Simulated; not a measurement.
Theory: DFT PBE, scalar-relativistic, plane waves, PAW. All cells share a 420 eV cutoff and Γ-centred k meshes spaced at most about 0.3 Å⁻¹ (2π included). No spin polarisation.

Each guess is relaxed in cell and atoms at zero pressure, on a coarse mesh first where it starts far from rest and then on a converged one. The steps can't lower the symmetry of the start, but it can rise. Energies are static (0 K, no zero-point motion).

Two unrelaxed guesses for AlB3As4:

Guess 1.

```yaml
crystal:
  lattice:
    - [3.62072, 0.00000, 0.00000]
    - [0.00000, 3.62072, 0.00000]
    - [0.00000, 0.00000, 10.24094]
  atoms:
    - { symbol: Al, position: [0.00000, 0.00000, 0.50000] }
    - { symbol: B, position: [0.00000, 0.00000, 0.00000] }
    - { symbol: B, position: [0.50000, 0.50000, 0.25000] }
    - { symbol: B, position: [0.50000, 0.50000, 0.75000] }
    - { symbol: As, position: [0.50000, 0.00000, 0.12500] }
    - { symbol: As, position: [0.00000, 0.50000, 0.37500] }
    - { symbol: As, position: [0.50000, 0.00000, 0.62500] }
    - { symbol: As, position: [0.00000, 0.50000, 0.87500] }
```

Guess 2.

```yaml
crystal:
  lattice:
    - [-2.56023, 2.56023, 5.12047]
    - [2.56023, -2.56023, 5.12047]
    - [2.56023, 2.56023, -5.12047]
  atoms:
    - { symbol: Al, position: [0.50000, 0.50000, 0.00000] }
    - { symbol: B, position: [0.75000, 0.25000, 0.50000] }
    - { symbol: B, position: [0.25000, 0.75000, 0.50000] }
    - { symbol: B, position: [0.00000, 0.00000, 0.00000] }
    - { symbol: As, position: [0.87500, 0.37500, 0.00000] }
    - { symbol: As, position: [0.62500, 0.62500, 0.50000] }
    - { symbol: As, position: [0.37500, 0.87500, 0.00000] }
    - { symbol: As, position: [0.12500, 0.12500, 0.50000] }
```

Question: Which guess leads to the lower structure, and by how much?

Answer: Guess 1 ends lower, by 14 meV/atom. Guess 1: P-4m2 at 16.8 Å³/atom → P-4m2 at 16.1 Å³/atom; Guess 2: I-42m at 16.8 Å³/atom → I-42m at 16.1 Å³/atom. Counting As atoms around Al and B (those within 1.25 times the shortest such distance or 1.15 times the sum of covalent radii), the end of guess 1 and the end of guess 2 both have Al 4, B 4. End of guess 1. Conventional cell: a = 3.529 Å, c = 10.312 Å. Around Al lie 4 As at 2.40 Å; around B on a site of symmetry 2mm lie 4 As at 2.12 Å; As on its first site has 4 B at 2.12 Å; 2 more sites not described. End of guess 2. Conventional cell: a = 5.065 Å, c = 10.056 Å. Al has 4 As at 2.38 Å; B on a site of symmetry -4 has 4 As at 2.15 Å; As has 3 B at 2.10–2.15 Å and 1 Al at 2.38 Å; 1 more site not described.

Ends held by symmetry can be saddle points.
